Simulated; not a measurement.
# BaMoO3: the cost of one run

All numbers are computed with the Python package of the program. The levels of theory stand in the script.

### Step 1. Starting point

It takes space group Pm-3m (No. 221, cubic). Conventional cell: a = 4.048 Å, b = 4.048 Å, c = 4.048 Å, α = 90.00°, β = 90.00°, γ = 90.00°. Ba (site symmetry m-3m) is surrounded by 12 O at 2.86 Å. Mo (site symmetry m-3m) is surrounded by 6 O at 2.02 Å. O (site symmetry 4/mmm) is surrounded by 2 Mo at 2.02 Å and 4 Ba at 2.86 Å.

The script holds or builds the structure itself.

### Step 2. The script

bamoo3_lattice.py reads:

```python
# -*- coding: utf-8 -*-
'''Relaxed cell of BaMoO3 under several functionals.'''

import dft
import numpy as np

KMESH = (6, 6, 6)
SMEARING = 'methfessel_paxton'
WIDTH_EV = 0.1
CUTOFF_EV = 420

def edges_and_angles(cell):
    cell = np.asarray(cell)
    a, b, c = np.linalg.norm(cell, axis=1)
    cosines = cell[1] @ cell[2] / (b * c), cell[0] @ cell[2] / (a * c), cell[0] @ cell[1] / (a * b)
    return (a, b, c, *np.degrees(np.arccos(cosines)))

xtal = (
    dft.Lattice.of([4.048399, 0.0, 0.0], [0.0, 4.048399, 0.0], [0.0, 0.0, 4.048399])
    .atom('Ba', [0.5, 0.5, 0.5])
    .atom('Mo', [0.0, 0.0, 0.0])
    .atom('O', [0.0, 0.5, 0.0])
    .atom('O', [0.0, 0.0, 0.5])
    .atom('O', [0.5, 0.0, 0.0])
)

setup = (
    xtal.calculation()
    .kpoints(*KMESH, center='gamma')
    .occupations(SMEARING, width=WIDTH_EV)
    .basis(CUTOFF_EV)
    .relax(cell=True)
)

levels = [('pbesol', 'none'), ('lda', 'none'), ('blyp', 'd3bj')]
print('level            a       b       c    alpha   beta  gamma  V/atom  steps')
for name, dispersion in levels:
    seen = []
    run = setup.functional(name, dispersion=dispersion).session().plan()
    done = run.execute(on_event=lambda e: seen.append(e) if e['event'] == 'relax_step' else None)
    cell = done.lattice.cell_ang
    label = name if dispersion == 'none' else f'{name}+{dispersion}'
    print('{:13s} {:7.4f} {:7.4f} {:7.4f} {:6.2f} {:6.2f} {:6.2f}'.format(label, *edges_and_angles(cell)), f'{abs(np.linalg.det(cell)) / len(done.lattice.sites):7.3f} {len(seen):5d}')
```

### Step 3. What the engine is handed

The engine receives this input (first run):

```yaml
crystal:
  lattice:
    - [4.048399, 0.0, 0.0]
    - [0.0, 4.048399, 0.0]
    - [0.0, 0.0, 4.048399]
  atoms:
    - { symbol: Ba, position: [0.5, 0.5, 0.5] }
    - { symbol: Mo, position: [0.0, 0.0, 0.0] }
    - { symbol: O, position: [0.0, 0.5, 0.0] }
    - { symbol: O, position: [0.0, 0.0, 0.5] }
    - { symbol: O, position: [0.5, 0.0, 0.0] }
basis:
  ecutwfc: 420.0
kpoints:
  mp_grid:
    grid: [6, 6, 6]
    shift: [0.0, 0.0, 0.0]
hamiltonian:
  xc: pbesol
  dispersion: none
scf:
  occupations:
    method: methfessel_paxton
    width: 0.1
relax:
  cell: {}
```

### Step 4. Running it

The run is started by

```
> python bamoo3_lattice.py
```

Q: Estimate wall time and peak memory on 1 thread of Arm Neoverse V1, shared host.

About 37 s, with a peak of 0.46 GiB.
